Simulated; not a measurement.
Theory: DFT PBE, scalar-relativistic, plane waves, PAW. Cutoff 420 eV, Γ-centred meshes of about 0.25 Å⁻¹ or finer for metals and 0.3 Å⁻¹ for insulators (2π included), Gaussian smearing. These runs have no spin polarisation.

A search over trial structures of Ti₃SiPd₂ gave this relaxed cell.

```yaml
crystal:
  lattice:
    - [2.82190, 0.00000, 0.00000]
    - [0.00000, 2.82190, 0.00000]
    - [0.00000, 0.00000, 11.44624]
  atoms:
    - { symbol: Ti, position: [0.50000, 0.50000, 0.15719] }
    - { symbol: Ti, position: [0.50000, 0.50000, 0.50000] }
    - { symbol: Ti, position: [0.50000, 0.50000, 0.84281] }
    - { symbol: Si, position: [0.00000, 0.00000, 0.00000] }
    - { symbol: Pd, position: [0.00000, 0.00000, 0.33284] }
    - { symbol: Pd, position: [0.00000, 0.00000, 0.66716] }
```

**Question.** Is this structure dynamically stable?

**Answer.** As far as tested, yes. The phonons on a 4×4×1 q mesh of the computed 6-atom cell show no imaginary mode. (Phonon run: 12×12×4 k mesh, Gaussian smearing of 0.10 eV.) After random moves of the atoms it relaxes back. The optical modes at Γ run from 75 to 352 cm⁻¹, and the highest mode on the mesh lies at 370 cm⁻¹. Ti on a site of symmetry 4mm is surrounded by 4 Si at 2.69 Å, 4 Ti at 2.82 Å and 4 Pd at 2.83 Å; Ti on a site of symmetry 4/mmm is surrounded by 8 Pd at 2.76 Å and 4 Ti at 2.82 Å; around Si lie 8 Ti at 2.69 Å and 4 Si at 2.82 Å; Pd is surrounded by 8 Ti at 2.76–2.83 Å and 4 Pd at 2.82 Å.

Phonons of metals hang on the k mesh and the smearing.

Wall time of the runs, where recorded: PBE cell relaxation (6 atoms), 46 s on one thread; PBE phonon run, 17 min on 3 threads. They ran on Intel Xeon 6975P-C (Granite Rapids). Launch command of the longer: `dft run input.yaml --threads 3 --pin off --max-ram 7680MiB --backend cpu --events-out ev --progress --plain --runs-dir out`. The times give a sense of scale, and aren't a controlled comparison. The hosts were shared with other jobs. The program was a development build.
